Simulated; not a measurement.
Structure: a MoSe2 bilayer, stacking AB', at its r2SCAN+rVV10 minimum. The sheet's in-plane cell has a = 3.303 Å, b = 3.303 Å (γ = 120.0°), and its outermost atoms lie 10.46 Å apart along the normal. Around Mo lie 6 Se at 2.53 Å; around Se lie 3 Mo at 2.53 Å.

```
Mo Se
1.0
     3.30258    0.00000    0.00000
    -1.65129    2.86012    0.00000
     0.00000    0.00000   44.29545
Mo Se
2 4
Direct
  0.33333 0.66667 0.23536
  0.00000 0.00000 0.39675
  0.66667 0.33333 0.27281
  0.66667 0.33333 0.19795
  0.66667 0.33333 0.43417
  0.66667 0.33333 0.35931
```
Two periodic directions, a and b.

The questions ask for values computed with an electronic-structure code on this geometry. Simulation only: non-magnetic, and no claim that this is the phase found in nature.

Given (12×12×1 mesh): The r2SCAN gap is indirect, 1.567 eV (Γ to K), below the direct gap of 1.574 eV at K. Least and direct gap differ so little that the kind isn't settled.

Task: Estimate the gap with LDA on 12×12×1.

Result: LDA gives an indirect gap of 1.47 eV, from Γ to K; the least direct gap is 1.48 eV at K. Least and direct gap differ so little that the kind isn't settled. The gap differs by -0.10 eV from r2SCAN's.

Task: Estimate the gap with PBE on 12×12×1.

Result: With PBE the gap is 1.48 eV and direct, at K. The gap differs by -0.09 eV from r2SCAN's.

Task: How does the gap change from r2SCAN to PBE+SOC (12×12×1)?

Result: With PBE+SOC the gap is 1.37 eV and direct, at K. Spin-orbit coupling itself accounts for -0.108 eV. The gap differs by -0.20 eV from r2SCAN's.

Task: How does the gap change from r2SCAN to HSE06 (6×6×1)?

Result: With HSE06 the gap is 1.93 eV and direct, at K. The gap differs by +0.36 eV from r2SCAN's.

Task: Roughly how does the cost of the LDA run (12×12×1) compare with r2SCAN's (12×12×1)?

Result: About 0.3 times as much (18 core-seconds against 50 core-seconds, on 4 threads of Intel(R) Xeon(R) 6975P-C (Granite Rapids), with other jobs on the host).

Only the levels marked +SOC include spin-orbit coupling.

The meshes of the hybrids are coarse, so their gaps aren't converged to the digits shown.
